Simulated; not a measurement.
## Thermal properties of AlH$_{3}$ from its phonons

All numbers below come from DFT PBE, scalar-relativistic, plane waves, PAW. Settings: 420 eV plane-wave cutoff, Γ-centred 6×6×6 mesh, fixed occupations. No spin polarisation. Phonons by linear response, acoustic sum rule imposed.

Equilibrium structure at this level:
```yaml
crystal:
  lattice:
    - [2.24542, 1.29639, 3.94779]
    - [-2.24542, 1.29639, 3.94779]
    - [0.00000, -2.59279, 3.94779]
  atoms:
    - { symbol: Al, position: [0.00000, 0.00000, 0.00000] }
    - { symbol: Al, position: [0.50000, 0.50000, 0.50000] }
    - { symbol: H, position: [0.87534, 0.62466, 0.25000] }
    - { symbol: H, position: [0.25000, 0.87534, 0.62466] }
    - { symbol: H, position: [0.62466, 0.25000, 0.87534] }
    - { symbol: H, position: [0.12466, 0.37534, 0.75000] }
    - { symbol: H, position: [0.75000, 0.12466, 0.37534] }
    - { symbol: H, position: [0.37534, 0.75000, 0.12466] }
```

The cell has the AlF3 type, in a space group that the part of the Crystallography Open Database at hand lists for this formula; it was reached from a generator's guess. The q mesh is coarse, so values between its points are rough.

Force constants from linear response on a 2×2×2 q mesh, interpolated to a fine mesh.

Question: What is the zero-point energy per atom?

Answer: 164.5 meV.

Question: How large are the vibrational entropy and heat capacity at 300 K?

Answer: S = 0.95 k_B and C_V = 1.23 k_B per atom, 41 % of the Dulong–Petit value.

Question: Tabulate them against temperature.

Answer:
```csv
T (K),F_vib (meV/atom),S (k_B/atom),C_V (k_B/atom)
100,164.1,0.16,0.34
200,161.1,0.54,0.80
300,154.7,0.95,1.23
400,144.8,1.35,1.57
500,131.5,1.73,1.85
600,115.1,2.09,2.06
700,95.6,2.42,2.23
800,73.4,2.73,2.36
900,48.7,3.01,2.46
1000,21.6,3.27,2.55
```

Run time: the PBE phonon run behind this took 72 s of wall time on 3 threads of Arm Neoverse V1, with a peak memory of 0.65 GiB. Command: `dft run input.yaml --threads 3 --pin off --max-ram 7680MiB --backend cpu --events-out ev --progress --plain --runs-dir out`. The host was shared, so the time is rough. The program was a development build.
